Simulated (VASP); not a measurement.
Crystal: Ga2SnO.

```
Ga Sn O
1.0
     3.15174    0.00000    0.00000
    -1.57587    2.72949    0.00000
     0.00000    0.00000    8.47878
Ga Sn O
2 1 1
Direct
  0.66667 0.33333 0.67903
  0.66667 0.33333 0.32097
  0.00000 0.00000 0.50000
  0.66667 0.33333 0.00000
```

The cell was built by a generator and needn't be a form met in nature.

```yaml
Program: VASP 6.6.1
Task: relaxation of cell and atoms
Functional: PBE
Potentials_or_basis: VASP PAW PBE potentials, release 64 (Ga_d, Sn_d, O)
Cutoff: 520 eV
k_mesh: 6 × 6 × 2
Occupations: gaussian, width 0.15 eV
Spin: no spin polarisation
```

At the start: pressure 38.7 GPa; volume 18.23 Å³/atom.

**Question.** How do energy, volume and symmetry change on relaxing?

**Answer.** Over 18 steps the energy falls by 2327.8 meV/atom and the volume is 23.03 Å³/atom (+26.3 %); space group P-6m2 (No. 187, to 0.05 Å).

The path:
```csv
step,energy change (eV),largest force (eV/Å),pressure (GPa),volume (Å³)
1,0.0000,8.5835,38.75,72.94
2,-4.5352,1.4461,-8.86,129.91
3,-4.9168,2.1241,-4.15,107.74
4,-4.9260,2.0102,-5.04,109.99
5,-6.4089,2.9207,-5.98,101.95
6,-3.5589,20.7568,48.12,76.43
7,-6.4864,3.2905,-4.67,98.47
8,-8.9717,2.4872,-0.61,87.65
9,-8.9012,2.0734,11.19,82.09
10,-9.1709,1.3076,3.52,85.34
11,-9.1793,0.6382,4.57,84.57
12,-9.0046,3.2327,4.84,91.51
13,-9.2362,0.4992,4.14,86.92
14,-9.2110,0.6492,-4.31,98.21
15,-9.3109,0.1021,-0.12,92.02
16,-9.3110,0.1014,0.41,91.92
17,-9.3108,0.0520,-0.43,92.29
18,-9.3110,0.0569,0.26,92.12
```

Final structure:
```yaml
crystal:
  lattice:
    - [3.85648, 0.00000, 0.00000]
    - [-1.92824, 3.33981, 0.00000]
    - [0.00000, 0.00000, 7.15184]
  atoms:
    - { symbol: Ga, position: [0.66667, 0.33333, 0.75053] }
    - { symbol: Ga, position: [0.66667, 0.33333, 0.24947] }
    - { symbol: Sn, position: [0.00000, 0.00000, 0.50000] }
    - { symbol: O, position: [0.66667, 0.33333, 0.00000] }
```

Caveat: the k mesh is coarse (spacing up to 0.38 Å⁻¹), so the values aren't converged; the volume moved by over 15 % at a fixed basis, so the end points are rough.

Timing: the PBE cell relaxation behind this (4 atoms in its input) took 2 min on one MPI rank of Intel Xeon 6975P-C (Granite Rapids). Command: `mpirun -np 1 vasp_std > vasp.out`. The host was shared with other jobs, which can slow a run.
